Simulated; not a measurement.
Single sheet of SiGe (a trial structure of the honeycomb type):

```
CELL_PARAMETERS angstrom
3.92056 0.00000 0.00000
-1.96028 3.39531 0.00000
0.00000 0.00000 28.00000
ATOMIC_POSITIONS crystal
Si 0.33333 0.66667 0.51050
Ge 0.66667 0.33333 0.48950
```

Level of theory: DFT PBE+D3(BJ), scalar-relativistic, plane waves, PAW. Plane waves to 420 eV, a k mesh through Γ of 12×12×1 on the computed 4-atom cell and Gaussian smearing (0.10 eV); no spin polarisation. The sheet is isolated along c (Coulomb cut-off).

Two copies are stacked at this cell; shifts count in fractions of a and b, turns are about the origin, and heights relax. Binding counts from two free sheets, negative where bound; one atom of each layer keeps its place in the plane.

**Question.** What binding, spacing and gap does each stacking have?

**Answer.**
```
                                                       stacking binding (meV/Å²) centre to centre (Å) between outer atoms (Å) gap (mesh and path)
                                  Upper layer shifted by (0, 0)             -49.4                  2.89                     1.93  none (metal or semimetal)
                          Upper layer shifted by (0.333, 0.667)             -27.6                  3.46                     2.81  none (metal or semimetal)
                          Upper layer shifted by (0.667, 0.333)             -54.1                  3.28                     2.57  none (metal or semimetal)
                                Upper layer shifted by (0.5, 0)             -41.0                  3.41                     2.72  none (metal or semimetal)
        Upper layer turned by 180 degrees and shifted by (0, 0)             -39.1                  3.24                     2.52  none (metal or semimetal)
Upper layer turned by 180 degrees and shifted by (0.333, 0.667)             -38.3                  3.28                     2.56  none (metal or semimetal)
Upper layer turned by 180 degrees and shifted by (0.667, 0.333)             -42.1                  3.21                     2.48  none (metal or semimetal)
      Upper layer turned by 180 degrees and shifted by (0.5, 0)             -42.0                  2.87                     1.99  none (metal or semimetal)
```

An atom lies near a switch of its D3 coefficient C6 between reference coordination numbers, so the dispersion energy changes steeply there and can make or shift the minimum. Gaps are read on the k points sampled, so a band crossing between them can be missed.

Wall times, where recorded: PBE+D3(BJ) cell relaxation (2 atoms), 66 s; PBE+D3(BJ) relaxation (8 runs, 4 atoms), 1.7 to 8.5 min each. They ran on one thread (processor not recorded). This isn't a like-for-like benchmark. The program was a development build.
